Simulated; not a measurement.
All numbers below come from an electronic-structure code, DFT PBE, scalar-relativistic, plane waves, PAW, and for the lanthanide a 4f-in-core norm-conserving potential. All cells share a 690 eV cutoff and Γ-centred k meshes spaced at most about 0.3 Å⁻¹ (about 0.25 or finer for metals, 2π included). No spin polarisation.

Each guess is relaxed in cell and atoms at zero pressure, on a coarse mesh first where it starts far from rest and then on a converged one. The steps can't lower the symmetry of the start, but it can rise. Energies are static (0 K, no zero-point motion).

Two unrelaxed guesses for TmF4:

Guess 1.

```xyz
5
Lattice="4.2161 0.0000 0.0000 0.0000 4.2161 0.0000 0.0000 0.0000 4.7388" Properties=species:S:1:pos:R:3 pbc="T T T"
Tm    0.0000    0.0000    0.0000
F     1.5689    0.0000    0.0000
F     2.6473    0.0000    0.0000
F     0.0000    1.5689    0.0000
F     0.0000    2.6473    0.0000
```

Guess 2.

```xyz
5
Lattice="3.6549 0.0000 0.0000 -1.8275 3.1652 0.0000 0.0000 0.0000 6.2352" Properties=species:S:1:pos:R:3 pbc="T T T"
Tm    0.0000    0.0000    0.0000
F     0.0000    2.1102    1.4430
F     0.0000    2.1102    4.7922
F     1.8275    1.0551    4.7922
F     1.8275    1.0551    1.4430
```

**Question.** Which guess leads to the lower structure, and by how much?

**Answer.** Guess 2 ends lower, by 153 meV/atom. Guess 1: P4/mmm at 16.8 Å³/atom → P4/mmm at 63.5 Å³/atom; Guess 2: P6/mmm at 14.4 Å³/atom → P6/mmm at 15.9 Å³/atom. Counting F atoms around Tm (those within 1.25 times the shortest such distance or 1.15 times the sum of covalent radii, 1.27 where that leaves under three), the end of guess 1 has Tm 4 and the end of guess 2 has Tm 12. End of guess 1. Conventional cell: a = 6.428 Å, c = 7.687 Å. Tm has 4 F at 2.02 Å; F has 1 Tm at 2.02 Å and 1 F at 2.39 Å. End of guess 2. Conventional cell: a = 3.781 Å, c = 6.426 Å. Tm is surrounded by 12 F at 2.48 Å; F has 3 F at 2.18 Å, 1 F at 2.34 Å and 3 Tm at 2.48 Å.

Ends held by symmetry can be saddle points. Neither end is the lowest form computed: that has space group Im-3m (No. 229) and lies 0.47 eV/atom below the better end. No dispersion correction is applied, so the spacing and binding between layers, chains or molecules are poorly described (P6/mmm, P4/mmm), and this can change margins and order among such cells. In P6/mmm, P4/mmm an odd number of valence electrons (the lanthanide is held trivalent, its 4f shell in the core) allows no gap without spin; another valence of the lanthanide, a larger cell or a magnetic state could open one. A magnetic state wasn't ruled out in cells without spin, among them P6/mmm, P4/mmm. Some candidate types were left out of the draw beforehand, so a known form may be missing.

The lanthanide is trivalent by construction, without f bands, f moments or other valences.
